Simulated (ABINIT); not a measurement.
# BiSbSe (P-6m2) in ABINIT: a series of runs

The runs below take BiSbSe through single point, with LDA, LDA-Teter.

Everything below comes from runs of ABINIT 10.8.3 (patched build). Logs are shortened: lines on timing, memory, paths and dates and some standing lists are left out, and cuts for length are marked. The log counts tension as positive stress, the text compression.

### 1 The crystal as given

The structure is hexagonal, space group P-6m2 (No. 187). Conventional cell: a = 4.817 Å, b = 4.817 Å, c = 4.702 Å, α = 90.00°, β = 90.00°, γ = 120.00°. Sb (site symmetry -6m2) has 3 Se at 2.78 Å as nearest neighbours. Bi (site symmetry -6m2) is surrounded by 6 Sb at 3.64 Å and 6 Se at 3.64 Å. Around Se (site symmetry -6m2) lie 3 Sb at 2.78 Å.

The cell was built by a generator and needn't be a form met in nature.

### 2 Single point, LDA

Input file run.abi:

```
# Pseudopotentials
pp_dirpath "./"
pseudos "Sb.upf, Bi.upf, Se.upf"

# Structure
acell 3*1.0
rprim
     9.1020841615     0.0000000000     0.0000000000
    -4.5510420902     7.8826361076     0.0000000000
     0.0000000000     0.0000000000     8.8862543834
ntypat 3
znucl 51 83 34
natom 3
typat 1 2 3
xcart
     4.5510421231     2.6275453429     4.4431271917
     0.0000000000     0.0000000000     0.0000000000
    -0.0000000518     5.2550907647     4.4431271917

# Plane-wave basis
ecut 1170.089609 eV

# k points
kptopt 1
ngkpt 5 5 4
nshiftk 1
shiftk 0.0 0.0 0.0

# Exchange and correlation
ixc 7

# Bands and occupations
nband 28
occopt 3
tsmear 0.05 eV

# SCF cycle
nstep 100
tolvrs 1.0e-10

# Output
iomode 3
prtwf 0
prteig 0
prtebands 0
enunit 2
prtvol 2
prtden 1
prtvha 1
prtvclmb 1
prtpot 1
prtelf 1
```

Potentials or basis: PseudoDojo NC SR LDA v0.4.1 standard.

On the command line:

```sh
$ abinit run.abi > log 2>&1
```

run.abo:

```text
.Version 10.8.3 of ABINIT
 Symmetries : space group P-6 m 2 (#187); Bravais hP (primitive hexag.)
================================================================================
 Values of the parameters that define the memory need of the present run
     intxc =       0    ionmov =       0      iscf =       7    lmnmax =       6
     lnmax =       6     mgfft =      54  mpssoang =       3    mqgrid =    3001
     natom =       3  nloc_mem =       1    nspden =       1   nspinor =       1
    nsppol =       1      nsym =      12    n1xccc =    2501    ntypat =       3
    occopt =       3   xclevel =       1
       mpw =        8630          nfft =      157464          nkpt =          15
================================================================================
================================================================================

--------------------------------------------------------------------------------
------------- Echo of variables that govern the present computation ------------
--------------------------------------------------------------------------------
 -outvars: echo values of preprocessed input variables --------
            acell      1.0000000000E+00  1.0000000000E+00  1.0000000000E+00 Bohr
              amu      1.21753000E+02  2.08980370E+02  7.89600000E+01
             ecut      4.30000000E+01 Hartree
           enunit           2
              ixc           7
         kptrlatt        5    0    0      0    5    0      0    0    4
          kptrlen      3.55450175E+01
            natom           3
            nband          28
            ngfft          54      54      54
             nkpt          15
            nstep         100
             nsym          12
           ntypat           3
           occopt           3
        prtebands           0
           prteig           0
           prtelf           1
           prtpot           1
         prtvclmb           1
           prtvha           1
           prtvol           2
            prtwf           0
            rprim      9.1020841615E+00  0.0000000000E+00  0.0000000000E+00
                      -4.5510420902E+00  7.8826361076E+00  0.0000000000E+00
                       0.0000000000E+00  0.0000000000E+00  8.8862543834E+00
          spgroup         187
           tolvrs      1.00000000E-10
           tsmear      1.83746611E-03 Hartree
            typat      1  2  3
           xangst      2.4083077517E+00  1.3904371291E+00  2.3512016534E+00
                       4.4562645616E-16  1.5436952920E-16  0.0000000000E+00
                      -3.3338155193E-09  2.7808742581E+00  2.3512016534E+00
[... 397 lines left out ...]
   7.54258    7.75939    7.88555    7.88555
 kpt#   2, nband= 28, wtk=  0.06000, kpt=  0.2000  0.0000  0.0000 (reduced coord)
 -43.81428  -43.81427  -43.70154  -43.70154  -43.66904  -24.60240  -24.60153  -24.53963
 -24.53953  -24.53095  -18.07741  -18.06713  -18.06656  -18.04072  -18.03925   -9.37424
  -5.80307   -3.55241    0.18650    1.14598    1.20269    4.05401    4.13598    5.00554
   6.56152    6.78236    7.73086    8.76950
 kpt#   3, nband= 28, wtk=  0.06000, kpt=  0.4000  0.0000  0.0000 (reduced coord)
 -43.81429  -43.81427  -43.70155  -43.70155  -43.66903  -24.60277  -24.60049  -24.53987
 -24.53959  -24.53007  -18.07639  -18.06824  -18.06675  -18.04078  -18.03696   -8.94221
  -6.16022   -4.47946   -0.31152    1.98613    2.11535    3.87977    4.25243    5.23719
   5.86456    6.34834    7.87875    9.67496
 kpt#   4, nband= 28, wtk=  0.06000, kpt=  0.2000  0.2000  0.0000 (reduced coord)
 -43.81429  -43.81427  -43.70155  -43.70154  -43.66903  -24.60256  -24.60082  -24.53980
[... 43 lines left out ...]
 kpt#  13, nband= 28, wtk=  0.06000, kpt=  0.4000  0.0000  0.5000 (reduced coord)
 -43.81429  -43.81427  -43.70155  -43.70155  -43.66901  -24.60272  -24.60048  -24.54020
 -24.53983  -24.52894  -18.07105  -18.07071  -18.06881  -18.04039  -18.03674   -8.82106
  -5.77168   -4.80939    0.05421    0.50207    1.03961    3.23218    4.25574    4.94506
   7.21511    7.46633    7.83591   12.72435
 kpt#  14, nband= 28, wtk=  0.06000, kpt=  0.2000  0.2000  0.5000 (reduced coord)
 -43.81429  -43.81427  -43.70155  -43.70155  -43.66901  -24.60253  -24.60080  -24.54010
 -24.53987  -24.52912  -18.07087  -18.07042  -18.06903  -18.03994  -18.03762   -8.89458
  -5.81643   -4.59166   -0.46254    0.78769    2.48374    2.62398    3.46128    5.39394
   6.59397    7.01816    8.07902   11.24026
 kpt#  15, nband= 28, wtk=  0.06000, kpt=  0.4000  0.2000  0.5000 (reduced coord)
 -43.81429  -43.81428  -43.70155  -43.70155  -43.66901  -24.60257  -24.60039  -24.54018
 -24.53995  -24.52868  -18.07096  -18.07034  -18.06958  -18.03942  -18.03714   -8.70083
  -5.70154   -5.02799   -0.94021    0.61923    1.88065    2.72416    5.01885    5.55942
   5.95707    7.40800    9.21246   11.29568
 Total charge density [el/Bohr^3]
)     Maximum=    2.4395E+00  at reduced coord.    0.3519    0.6852    0.5741
)Next maximum=    2.4395E+00  at reduced coord.    0.3333    0.6852    0.5741
)     Minimum=    3.2368E-04  at reduced coord.    0.6667    0.3333    0.5000
)Next minimum=    4.6327E-04  at reduced coord.    0.3333    0.6667    0.5000
   Integrated=    4.6000E+01

--- !EnergyTerms
iteration_state     : {dtset: 1, }
comment             : Components of total free energy in Hartree
kinetic             :  1.70362766000628E+02
hartree             :  7.87676109699934E+01
xc                  : -6.75456306754985E+01
Ewald energy        : -1.65317024757234E+02
psp_core            :  7.04494356773782E+00
local_psp           : -2.31631314740199E+02
non_local_psp       : -8.54728489771520E+01
internal            : -2.93791498611724E+02
'-kT*entropy'       : -9.57958321662888E-04
total_energy        : -2.93792456570045E+02
total_energy_eV     : -7.99450001188310E+03
band_energy         : -3.23750775180100E+01
...

 Cartesian components of stress tensor (hartree/bohr^3)
  sigma(1 1)=  1.02732579E-04  sigma(3 2)=  0.00000000E+00
  sigma(2 2)=  1.02732589E-04  sigma(3 1)=  0.00000000E+00
  sigma(3 3)=  2.83523536E-04  sigma(2 1)=  1.33698297E-11

-Cartesian components of stress tensor (GPa)         [Pressure= -4.7955E+00 GPa]
- sigma(1 1)=  3.02249681E+00  sigma(3 2)=  0.00000000E+00
- sigma(2 2)=  3.02249711E+00  sigma(3 1)=  0.00000000E+00
- sigma(3 3)=  8.34155041E+00  sigma(2 1)=  3.93353970E-07

== END DATASET(S) ==============================================================
================================================================================

 -outvars: echo values of variables after computation  --------
            acell      1.0000000000E+00  1.0000000000E+00  1.0000000000E+00 Bohr
           etotal     -2.9379245657E+02
            fcart     -0.0000000000E+00  3.4979018071E-26 -0.0000000000E+00
                      -0.0000000000E+00  1.7489509035E-26 -0.0000000000E+00
                      -0.0000000000E+00 -5.2468527106E-26 -0.0000000000E+00
            rprim      9.1020841615E+00  0.0000000000E+00  0.0000000000E+00
                      -4.5510420902E+00  7.8826361076E+00  0.0000000000E+00
                       0.0000000000E+00  0.0000000000E+00  8.8862543834E+00
           strten      1.0273257851E-04  1.0273258881E-04  2.8352353576E-04
                       0.0000000000E+00  0.0000000000E+00  1.3369829685E-11
           xangst      2.4083077517E+00  1.3904371291E+00  2.3512016534E+00
                       4.4562645616E-16  1.5436952920E-16  0.0000000000E+00
                      -3.3338155193E-09  2.7808742581E+00  2.3512016534E+00
             xred      6.6666666667E-01  3.3333333333E-01  5.0000000000E-01
                       1.1102230288E-16  3.7007433603E-17  0.0000000000E+00
                       3.3333333333E-01  6.6666666667E-01  5.0000000000E-01
 Calculation completed.
```

Wall time 71 s (1 thread of AMD EPYC 9R45 (Zen 5), shared host); peak memory 0.14 GiB.

What came out:

| Property | Result |
| --- | --- |
| Free energy | -7994.5000 eV |
| Pressure | -4.8 GPa |
| Band gap on the k mesh | none (metal or under the smearing width) |
| Valence electrons inside the program's atomic spheres | Sb 11.19; Bi 10.69; Se 13.17 |

Levels at points of the mesh, in eV from the Fermi level:
```tsv
k point	band 20	band 21	band 22	band 23	band 24	band 25	band 26	band 27
(0.00, 0.00, 0.00)	-4.07	-3.89	-1.42	-1.42	0.78	2.83	3.04	3.17
(0.00, 0.00, 0.50)	-3.97	-2.85	-0.44	0.20	0.20	0.24	0.24	0.40
```

Caveat: spin-orbit coupling is left out, which moves the levels of the heavy elements.

### 3 Single point, LDA-Teter (cell strained at random)

Input file run.abi:

```
pp_dirpath "./"
pseudos "Sb.upf, Bi.upf, Se.upf"

acell 9.1750426586 9.1049943285 8.8363784419
rprim
     0.9999164850     0.0002265601    -0.0129217533
    -0.5036070334     0.8638949068     0.0080960442
    -0.0130987741     0.0018417411     0.9999125112
ntypat 3
znucl 51 83 34
natom 3
typat 1 2 3
xcart
     4.5298650588     2.6314423425     4.3633357322
     0.0000000000     0.0000000000     0.0000000000
    -0.0566735623     5.2526689042     4.4274264249
chkprim 0
chksymtnons 0
tolsym 1.0e-6

ecut 1088.455450 eV

kptopt 1
ngkpt 5 5 4
nshiftk 1
shiftk 0.0 0.0 0.0

ixc 1

nband 28
occopt 3
tsmear 0.05 eV

nstep 100
tolvrs 1.0e-10

iomode 3
prtwf 0
prtden 0
prteig 0
prtebands 0
enunit 1
```

Potentials or basis: PseudoDojo NC SR LDA v0.4.1 standard.

On the command line:

```sh
$ abinit run.abi > log 2>&1
```

It took 4.1 min on 1 thread of AMD EPYC 9R45 (Zen 5), shared host; peak memory 0.25 GiB.

Results (log left out):

| Quantity | Value |
| --- | --- |
| Free energy | -7994.9915 eV |
| Pressure | -5.0 GPa |
| Largest force | 0.064 eV/Å |
| Band gap on the k mesh | none (metal or under the smearing width) |
| Valence electrons inside the program's atomic spheres | Sb 11.19; Bi 10.69; Se 13.16 |

Forces on the atoms (eV/Å):
```
Sb   0.002  0.064  0.001
Bi   0.000 -0.008  0.000
Se  -0.001 -0.056  0.000
```

Stress tensor (GPa, compression positive):
```
-3.22  0.00 -0.32
 0.00 -3.43  0.04
-0.32  0.04 -8.28
```

Levels at points of the mesh, in eV from the Fermi level:
| k point | band 19 | band 20 | band 21 | band 22 | band 23 | band 24 | band 25 | band 26 | band 27 | band 28 |
| --- | --- | --- | --- | --- | --- | --- | --- | --- | --- | --- |
| (0.00, 0.00, 0.00) | -4.04 | -4.03 | -3.83 | -1.45 | -1.42 | 0.79 | 2.77 | 3.05 | 3.23 | 3.25 |
| (0.00, 0.00, 0.50) | -3.95 | -3.93 | -2.83 | -0.45 | 0.16 | 0.18 | 0.25 | 0.29 | 0.40 | 5.04 |

Caveat: spin-orbit coupling is left out, which moves the levels of the heavy elements.
